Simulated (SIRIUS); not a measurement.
ZrB:

```
Zr B
1.0
     3.30629    0.00000    0.00000
     0.00000    3.35484    0.00000
     0.00000    0.00000    2.94334
Zr B
1 1
Direct
  0.00000 0.50000 0.14302
  0.50000 0.00000 0.76847
```

The cell was built by a generator and needn't be a form met in nature.

- Program: SIRIUS 7.10.0
- Task: single point
- Functional: PBE
- Potentials or basis: PseudoDojo 0.4.1 PBE standard (scalar relativistic)
- Cutoff: 1054 eV
- Density cutoff: 4214 eV
- k mesh: 8 × 8 × 9
- Occupations: fermi-dirac, width 0.05 eV
- Spin: no spin polarisation

On this cell: pressure -16.1 GPa; largest force 0.206 eV/Å; band gap on the k mesh none (metal or under the smearing width).

The same run follows on a disturbed copy (atoms moved at random, drawn with an rms of 0.05 Å):

```
CELL_PARAMETERS angstrom
3.30629 0.00000 0.00000
0.00000 3.35484 0.00000
0.00000 0.00000 2.94334
ATOMIC_POSITIONS crystal
Zr 0.02277 0.48081 0.15207
B 0.49899 0.00080 0.78012
```

Q: What does the disturbed cell give?

A: The energy (extrapolated to zero smearing) moves by +7.3 meV/atom; pressure -15.6 GPa; largest force 0.334 eV/Å; band gap on the k mesh none (metal or under the smearing width).

Forces in eV/Å, atoms in the order of the input:
```
Zr  -0.159  0.183  0.229
B    0.159 -0.183 -0.229
```

Stress tensor (GPa, compression positive):
```
-15.84  -0.29  -0.07
 -0.29 -14.64   0.15
 -0.07   0.15 -16.29
```

Caveats: so large a pressure means that the cell lies far from this level's equilibrium, or that cutoff or potentials fall short (some runs).

Time and hardware: of two timed runs behind this (PBE single point; inputs of 2 atoms), the shorter took 68 s of wall time and the longer 2.5 min, on one thread of Arm Neoverse V2. The hosts were shared, so the times are rough.
